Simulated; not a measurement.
An input:

```yaml
crystal:
  lattice:
    - [14.0, 0.0, 0.0]
    - [0.0, 14.4, 0.0]
    - [0.0, 0.0, 14.8]
  atoms:
    - { symbol: Co, position: [0.5, 0.5, 0.5], spin: 3.0 }
  symmetry: { detect: false, time_reversal: true }
hamiltonian:
  xc: rpbe
  pseudopotentials:
    kind: paw
    paw:
      Co: "pseudopotentials/Co.paw"
basis:
  ecutwfc: 420
  fft_grid_basis: typed
kpoints:
  mp_grid: { grid: [1, 1, 1], shift: [0, 0, 0] }
magnetization:
  spin_polarized: true
scf:
  occupations: { method: fermi_dirac, width: 0.01 }
```

Terminal output

```
Engine: dft, aarch64-unknown-linux-gnu
Pseudopotentials: kind: paw
Pseudopotential: Co, paw, valence charge 17, recommended cutoff 420 eV (normal) 
Functional definition: RPBE
  parameter kappa = 0.804
  parameter beta = 0.06672455060314922
  exchange = rpbe_x(kappa = kappa, mu = beta*pi^2/3)
  correlation = pbe_c(beta = beta)
Crystal: 1 atoms, lattice volume = 2983.680 Å³
Basis set: ecut = 420 eV, 58327 PW (Γ)
Bands: 14, of which v1, the nominal top of the filled ones, is band 9 counted from 1 (8 counted from 0)
Symmetry: 1 space group operations
k-points: 1
Non-local potential: Co, projectors of the file, l = 0: 3, l = 1: 2, l = 2: 3, l = 3: 1
PAW form: soft (Blöchl's): semilocal exchange-correlation on the pseudo side does not see the compensation charge
PAW frozen core: Co, regenerated for the run's functional, and the local potential with it (the file was generated under x = pbe(κ = 0.804, μ = 0.2195149727645171), c = pbe(β = 0.06672455060314922))
PAW one-centre angular grid: Co, 590 points (default); XC on 64 Gauss nodes
Initial density: superposition of atomic densities (neutral atoms: chi_scale 0, normalization atom)
Starting moments: Σ|m| = 3 μB on 1 of 1 site
Initial wavefunctions: pseudopotential atomic-orbital guess
Functional: x = rpbe, c = pbe(β = 0.06672455060314922)
SCF iter   1: F=—  HF=-5125.450770 eV  |F-HF|=—  |Δ(HF+E_count)|=         —  Δρ=8.19e-3 (↑1.95e-3 ↓8.19e-3)  dr2=2.30e0  dr2_m=2.71e-1  M=3.000 μB ∫|m|=3.013 μB  β_m=0.30  ethr=3.10e-3  ⟨swp⟩=8.5  Hψ=221  notcnv=0
Mixer restart at iter 1: flushing history
SCF iter   2: F=—  HF=-5125.865870 eV  |F-HF|=—  |Δ(HF+E_count)|=   4.15e-1  Δρ=2.34e-3 (↑2.34e-3 ↓9.41e-4)  dr2=9.26e-2  dr2_m=2.11e-2  M=3.000 μB ∫|m|=3.017 μB  β_m=0.28  ethr=3.10e-3  ⟨swp⟩=3.0  Hψ=80  notcnv=0
SCF iter   3: F=—  HF=-5125.897469 eV  |F-HF|=—  |Δ(HF+E_count)|=         —  Δρ=6.16e-3 (↑9.36e-4 ↓6.16e-3)  dr2=2.19e-1  dr2_m=2.88e-1  M=3.000 μB ∫|m|=3.039 μB  β_m=0.28  ethr=5.45e-4  ⟨swp⟩=2.0  Hψ=56  notcnv=0
Mixer restart at iter 3: flushing history
SCF iter   4: F=—  HF=-5126.166898 eV  |F-HF|=—  |Δ(HF+E_count)|=   2.69e-1  Δρ=4.65e-3 (↑1.30e-3 ↓4.65e-3)  dr2=1.03e-1  dr2_m=1.86e-1  M=3.000 μB ∫|m|=3.040 μB  β_m=0.64  ethr=5.45e-4  ⟨swp⟩=3.5  Hψ=52  notcnv=0
SCF iter   5: F=—  HF=-5126.557029 eV  |F-HF|=—  |Δ(HF+E_count)|=   3.90e-1  Δρ=3.75e-3 (↑6.72e-4 ↓3.75e-3)  dr2=3.71e-1  dr2_m=6.79e-2  M=3.000 μB ∫|m|=3.040 μB  β_m=0.57  ethr=5.45e-4  ⟨swp⟩=3.5  Hψ=80  notcnv=0  defer=1
SCF iter   6: F=—  HF=-5126.610249 eV  |F-HF|=—  |Δ(HF+E_count)|=   5.32e-2  Δρ=1.86e-3 (↑1.86e-3 ↓1.52e-3)  dr2=2.04e-1  dr2_m=4.82e-3  M=3.000 μB ∫|m|=3.042 μB  β_m=0.48  ethr=5.45e-4  ⟨swp⟩=3.5  Hψ=66  notcnv=0  defer=1
SCF iter   7: F=—  HF=-5126.589010 eV  |F-HF|=—  |Δ(HF+E_count)|=   2.12e-2  Δρ=1.46e-3 (↑5.29e-4 ↓1.46e-3)  dr2=4.86e-2  dr2_m=2.15e-2  M=3.000 μB ∫|m|=3.040 μB  β_m=0.59  ethr=5.45e-4  ⟨swp⟩=3.0  Hψ=68  notcnv=0  defer=1
SCF iter   8: F=-5126.637143 eV  HF=-5126.651379 eV  |F-HF|=1.42e-2  |Δ(HF+E_count)|=   6.24e-2  Δρ=8.10e-4 (↑5.81e-4 ↓8.10e-4)  dr2=3.10e-2  dr2_m=2.49e-3  M=3.000 μB ∫|m|=3.051 μB  β_m=0.69  ethr=2.86e-4  ⟨swp⟩=4.0  Hψ=59  notcnv=0  defer=1
SCF iter   9: F=-5126.642394 eV  HF=-5126.659891 eV  |F-HF|=1.75e-2  |Δ(HF+E_count)|=   8.51e-3  Δρ=7.84e-4 (↑3.02e-4 ↓7.84e-4)  dr2=2.56e-2  dr2_m=1.98e-3  M=3.000 μB ∫|m|=3.057 μB  β_m=0.85  ethr=1.82e-4  ⟨swp⟩=3.0  Hψ=51  notcnv=0  defer=1
SCF iter  10: F=-5126.656760 eV  HF=-5126.657006 eV  |F-HF|=2.46e-4  |Δ(HF+E_count)|=   2.88e-3  Δρ=2.34e-4 (↑6.04e-5 ↓2.34e-4)  dr2=1.78e-3  dr2_m=3.74e-4  M=3.000 μB ∫|m|=3.053 μB  β_m=0.92  ethr=1.51e-4  ⟨swp⟩=2.5  Hψ=51  notcnv=0  defer=1
SCF iter  11: F=-5126.656806 eV  HF=-5126.657554 eV  |F-HF|=7.47e-4  |Δ(HF+E_count)|=   5.47e-4  Δρ=2.92e-4 (↑1.32e-5 ↓2.92e-4)  dr2=2.70e-3  dr2_m=5.94e-4  M=3.000 μB ∫|m|=3.053 μB  β_m=0.92  ethr=1.05e-5  ⟨swp⟩=3.0  Hψ=45  notcnv=0  defer=1
SCF iter  12: F=-5126.657583 eV  HF=-5126.657583 eV  |F-HF|=2.93e-7  |Δ(HF+E_count)|=   2.89e-5  Δρ=7.59e-5 (↑1.42e-5 ↓7.59e-5)  dr2=1.73e-4  dr2_m=4.11e-5  M=3.000 μB ∫|m|=3.050 μB  β_m=0.96  ethr=1.05e-5  ⟨swp⟩=4.0  Hψ=70  notcnv=0  defer=1
SCF iter  13: F=-5126.657654 eV  HF=-5126.657658 eV  |F-HF|=3.70e-6  |Δ(HF+E_count)|=   7.57e-5  Δρ=3.26e-5 (↑2.19e-6 ↓3.26e-5)  dr2=3.32e-5  dr2_m=7.42e-6  M=3.000 μB ∫|m|=3.050 μB  β_m=0.98  ethr=1.02e-6  ⟨swp⟩=2.0  Hψ=47  notcnv=0  defer=1
SCF iter  14: F=-5126.657662 eV  HF=-5126.657664 eV  |F-HF|=1.62e-6  |Δ(HF+E_count)|=   5.43e-6  Δρ=1.55e-5 (↑1.33e-6 ↓1.55e-5)  dr2=5.23e-6  dr2_m=1.86e-6  M=3.000 μB ∫|m|=3.049 μB  β_m=0.99  ethr=1.95e-7  ⟨swp⟩=2.0  Hψ=40  notcnv=0  defer=1
SCF iter  15: F=-5126.657664 eV  HF=-5126.657664 eV  |F-HF|=2.77e-7  |Δ(HF+E_count)|=   5.60e-7  Δρ=6.38e-6 (↑8.49e-7 ↓6.38e-6)  dr2=7.82e-7  dr2_m=3.30e-7  M=3.000 μB ∫|m|=3.049 μB  β_m=1.00  ethr=3.07e-8  ⟨swp⟩=2.0  Hψ=33  notcnv=0  defer=1
SCF iter  16: F=-5126.657664 eV  HF=-5126.657664 eV  |F-HF|=1.70e-7  |Δ(HF+E_count)|=   2.42e-7  Δρ=2.72e-6 (↑9.03e-7 ↓2.72e-6)  dr2=3.34e-7  dr2_m=3.99e-8  M=3.000 μB ∫|m|=3.049 μB  β_m=0.91  ethr=4.60e-9  ⟨swp⟩=2.0  Hψ=37  notcnv=0  defer=1
SCF iter  17: F=-5126.657664 eV  HF=-5126.657664 eV  |F-HF|=4.00e-9  |Δ(HF+E_count)|=   2.89e-8  Δρ=1.24e-6 (↑3.63e-7 ↓1.24e-6)  dr2=3.57e-8  dr2_m=9.99e-9  M=3.000 μB ∫|m|=3.049 μB  β_m=0.96  ethr=1.96e-9  ⟨swp⟩=2.0  Hψ=37  notcnv=0  defer=1
SCF iter  18: F=-5126.657664 eV  HF=-5126.657665 eV  |F-HF|=3.19e-8  |Δ(HF+E_count)|=   5.11e-8  Δρ=1.02e-6 (↑5.56e-7 ↓1.02e-6)  dr2=4.84e-8  dr2_m=3.18e-9  M=3.000 μB ∫|m|=3.049 μB  β_m=0.77  ethr=2.10e-10  ⟨swp⟩=2.5  Hψ=46  notcnv=0  defer=1
SCF iter  19: F=-5126.657664 eV  HF=-5126.657665 eV  |F-HF|=6.66e-8  |Δ(HF+E_count)|=   1.26e-9  Δρ=1.90e-6 (↑2.16e-7 ↓1.90e-6)  dr2=8.09e-8  dr2_m=2.08e-8  M=3.000 μB ∫|m|=3.049 μB  ethr=2.10e-10  ⟨swp⟩=1.0  Hψ=77  notcnv=0
SCF 1 converged in 19 iterations: F = -5126.657664 eV  dr2 = 8.09e-8
iteration 19: the least curvature of the free energy that was read at this close is 0.001 (0.045 in the run's own bands): near zero (its residual is 0.007), and the free energy falls along no way that was tried (none was if the reading's last walks met no value under 0.05)
at 1 of the mixer's solves, the last at iteration 7, it left a direction of its history that read negative out of its fit and stepped the other way along it
SCF converged after 19 iterations
Magnetization: 3.0000 μB (10.0000 up, 7.0000 down)
Absolute magnetization: 3.0493 μB (∫|ρ↑−ρ↓|, with the PAW one-centre terms)
Spin contamination: 0.0050 ħ² per cell (⟨S²⟩ above its minimum at these occupations)
Per-site moments (μB) at R_I (Å): [(3.0000013088152553, 5.775)]
Free energy (F): -5126.657664 eV
Harris-Foulkes:  -5126.657665 eV  (|F-HF|=6.66e-8)
Internal energy: -5126.657664 eV  (E = F + TS)
E sigma→0 (E₀):  -5126.657664 eV
Entropy (-TS):   -0.000000 eV (-0.000 meV/atom)
Fermi energy:    -3.979280 eV
--- Per-component energies (eV) ---
  E_band       = -617.726513
  E_kinetic    = 446.934239
  E_local      = -7068.653315  (includes V_loc(G=0)·N_el)
  E_nonlocal   = 470.549721
  E_hartree    = 3118.928204
  E_xc         = -152.622045
  E_vxc        = -195.526918  (∫ρ·V_xc dr)
  E_paw        = -1531.985029  (= ΣΔE_a)
  E_vpaw       = -508.859359  (= ΣTr[D̂ρ^β])
  E_aug_tail   = 0.000095  (compensation charges beyond the density's cutoff)
  E_ewald      = -409.763215
  E_core_change = -0.046320  (= ΣΔE_core)
  E_smearing   = -0.000000  (= −TS)
  E_closure    = -0.000000  (closes the sum)
  Σ components = -5126.657664   (vs F -5126.657664, Δ=0.00e0)
--- Band table (eV) ---
  k-point 0 ↑: bands = ["-99.9760", "-63.2965", "-63.2172", "-63.2169", "-6.7565", "-6.7564", "-6.0493", "-5.6997", "-5.6996", "-4.8871", "-1.1356", "-1.1340", "-0.8842", "-0.1526"]
  k-point 0 ↓: bands = ["-97.3520", "-60.6692", "-60.6690", "-60.5854", "-4.3860", "-4.3859", "-4.1238", "-3.8347", "-3.0425", "-3.0422", "-0.6743", "-0.4942", "-0.4891", "-0.0571"]
```

The run behind this took 72 s of wall time on 2 threads (processor not recorded). The program was a development build.
